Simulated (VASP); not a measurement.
VASP 6.6.1 run: CuCl

INCAR

```
IBRION = -1
LREAL = .FALSE.
PREC = Accurate
ISMEAR = -1
ISIF = 2
ENCUT = 520
NELM = 85
NSW = 0
LCHARG = .FALSE.
LASPH = .TRUE.
NELMDL = -12
LWAVE = .FALSE.
GGA = PE
EDIFF = 1E-7
SIGMA = 0.02
NBANDS = 16
```

KPOINTS

```
KPOINTS created by Atomic Simulation Environment
0
Gamma
8 8 8
0 0 0
```

POSCAR

```
Cu Cl
 1.0000000000000000
     0.0000000000000000    2.6251810560000002    2.6251810560000002
     2.6251810560000002    0.0000000000000000    2.6251810560000002
     2.6251810560000002    2.6251810560000002    0.0000000000000000
 Cu  Cl
   1   1
Cartesian
  0.0000000000000000  0.0000000000000000  0.0000000000000000
  1.3125905280000001  1.3125905280000001  1.3125905280000001
```

The recommended PBE PAW datasets give the neutral cell 18 valence electrons.

Command

```
mpirun -np 1 vasp_std
```

How does this run end, and what does it give?

It converged. Results: gap between bands v and c on the k mesh 0.73 eV; least direct gap on the k mesh 0.73 eV; pressure 6.3 GPa. Band v is the last that the valence electrons fill when counted band by band, and c is the next.

OSZICAR

```
N       E                     dE             d eps       ncg     rms          rms(c)
DAV:   1     0.117604546398E+03    0.11760E+03   -0.85929E+03   936   0.144E+03
DAV:   2     0.269949264579E+01   -0.11491E+03   -0.10510E+03   992   0.275E+02
DAV:   3    -0.630115104359E+01   -0.90006E+01   -0.88826E+01  1256   0.798E+01
DAV:   4    -0.651303756590E+01   -0.21189E+00   -0.21171E+00  1064   0.116E+01
DAV:   5    -0.652119297199E+01   -0.81554E-02   -0.81550E-02  1328   0.253E+00
DAV:   6    -0.652146813753E+01   -0.27517E-03   -0.27516E-03  1160   0.353E-01
DAV:   7    -0.652148333177E+01   -0.15194E-04   -0.15194E-04  1416   0.752E-02
DAV:   8    -0.652148339823E+01   -0.66467E-07   -0.66535E-07  1024   0.382E-03
DAV:   9    -0.652148340189E+01   -0.36619E-08   -0.35779E-08   912   0.752E-04
DAV:  10    -0.652148340172E+01    0.17621E-09   -0.30830E-09   816   0.350E-04
DAV:  11    -0.652148340211E+01   -0.39199E-09   -0.90362E-10   768   0.250E-04
DAV:  12    -0.652148340162E+01    0.49249E-09   -0.41129E-10   672   0.155E-04    0.601E+00
DAV:  13    -0.637570089843E+01    0.14578E+00   -0.16929E+00   992   0.369E+01    0.353E+00
DAV:  14    -0.627667200156E+01    0.99029E-01   -0.52967E-01   928   0.204E+01    0.210E+00
DAV:  15    -0.627430496641E+01    0.23670E-02   -0.16735E-02  1424   0.126E+00    0.769E-01
DAV:  16    -0.627386275923E+01    0.44221E-03   -0.35898E-03  1184   0.173E+00    0.665E-02
DAV:  17    -0.627388832189E+01   -0.25563E-04   -0.48905E-04  1472   0.410E-01    0.331E-02
DAV:  18    -0.627393532161E+01   -0.47000E-04   -0.96203E-05  1296   0.143E-01    0.163E-02
DAV:  19    -0.627393228218E+01    0.30394E-05   -0.77113E-06  1432   0.372E-02    0.997E-03
DAV:  20    -0.627393224093E+01    0.41245E-07   -0.24419E-06  1424   0.298E-02    0.284E-03
DAV:  21    -0.627393236890E+01   -0.12797E-06   -0.15408E-07   992   0.543E-03    0.111E-03
DAV:  22    -0.627393237151E+01   -0.26098E-08   -0.56059E-08   688   0.453E-03
   1 F= -.62739324E+01 E0= -.62739324E+01  d E =-.628574E-10
```

On sound settings PBE gives a gap of 0.73 eV on its mesh and a pressure of 6.3 GPa for the intended cell.

Time and hardware: the VASP run behind this (2 atoms in its input) took 18 s on one MPI rank of Intel Xeon Platinum 8488C. The host was shared with other jobs, which can slow a run.
